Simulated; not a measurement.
Level of theory: DFT PBE, scalar-relativistic, plane waves, PAW. All cells share a 420 eV cutoff and Γ-centred k meshes spaced about 0.3 Å⁻¹ or finer (0.25 for metals, 2π included). No spin polarisation.

These are static total energies at zero pressure.

Compare these two cells of B2As3, each relaxed at this level.

1.

Space group P-3m1 (No. 164). a = 3.427 Å, b = 3.427 Å, c = 15.323 Å, α = 90.00°, β = 90.00°, γ = 120.00°
| atom | site | symmetry | x | y | z |
| --- | --- | --- | --- | --- | --- |
| B | 2d | 3m. | 0.6667 | 0.3333 | 0.8092 |
| B | 2c | 3m. | 0.0000 | 0.0000 | 0.6288 |
| As | 2d | 3m. | 0.6667 | 0.3333 | 0.9503 |
| As | 2c | 3m. | 0.0000 | 0.0000 | 0.7662 |
| As | 2d | 3m. | 0.3333 | 0.6667 | 0.5845 |

2.

Space group Cm (No. 8). a = 6.000 Å, b = 3.359 Å, c = 8.082 Å, α = 90.00°, β = 103.68°, γ = 90.00°
```json
{"atom": "B", "site": "2a", "symmetry": "m", "x": "0.1365", "y": "0.0000", "z": "0.7290"}
{"atom": "B", "site": "2a", "symmetry": "m", "x": "0.4488", "y": "0.5000", "z": "0.2222"}
{"atom": "As", "site": "2a", "symmetry": "m", "x": "0.0916", "y": "0.5000", "z": "0.1380"}
{"atom": "As", "site": "2a", "symmetry": "m", "x": "0.4964", "y": "0.0000", "z": "0.8133"}
{"atom": "As", "site": "2a", "symmetry": "m", "x": "0.1576", "y": "0.0000", "z": "0.4724"}
```

Task: Which form is favoured at zero pressure, and by what margin per atom?

Result: Cell 1 is lower, by 24 meV/atom. Cell 1 has space group P-3m1 (No. 164), 15.6 Å³/atom and no gap on its mesh; cell 2 has space group Cm (No. 8), 15.8 Å³/atom and no gap. Cell 1 holds As–As nets (shortest 2.50 Å); cell 2 holds As–As pairs (shortest 2.55 Å). Even the lower one lies +0.26 eV/atom against the reference forms of the elements (uncorrected), so neither is stable at this level. In cell 1, B on its first site is surrounded by 4 As at 2.09–2.16 Å; B on its second site has 4 As at 2.09–2.11 Å; around As on its first site lie 1 B at 2.16 Å and 3 As at 2.50 Å; 2 more sites not described. In cell 2, B on its first site is surrounded by 4 As at 2.06–2.11 Å; B on its second site is surrounded by 4 As at 2.07–2.11 Å; As on its first site has 3 B at 2.07–2.09 Å and 1 As at 2.55 Å; 2 more sites not described. Both come from trial cells of a structure search, whose lowest cell (P-1, 15.5 Å³/atom) lies 48 meV/atom below the lower of the two.

For metals, differences of a few meV/atom aren't resolved. Weakly bound directions are ill-defined at this level, which has no dispersion term (P-3m1), and this can change margins and order among such cells. In Cm an odd number of electrons in the primitive cell allows no gap without spin; a larger cell or a magnetic state could open one. With atoms moved at random, cell 1 (by 48 meV/atom) fell into a lower structure. Cell 2 had no clear such test and can be a saddle point. Some types were kept out of the candidates beforehand, so the set may lack a known form.

Wall-clock times, where recorded: PBE cell relaxation (3 runs, 5 to 10 atoms), 81 s to 2.6 min each on 1 to 4 threads; PBE phonon run, 7.2 min on 3 threads. They ran on Arm Neoverse V2. Launch command of the longest: `dft run input.yaml --threads 3 --pin off --max-ram 7680MiB --backend cpu --events-out ev --progress --plain --runs-dir out`. The times give a sense of scale, and aren't a controlled comparison. The hosts were shared, so the times are rough. The program was a development build.
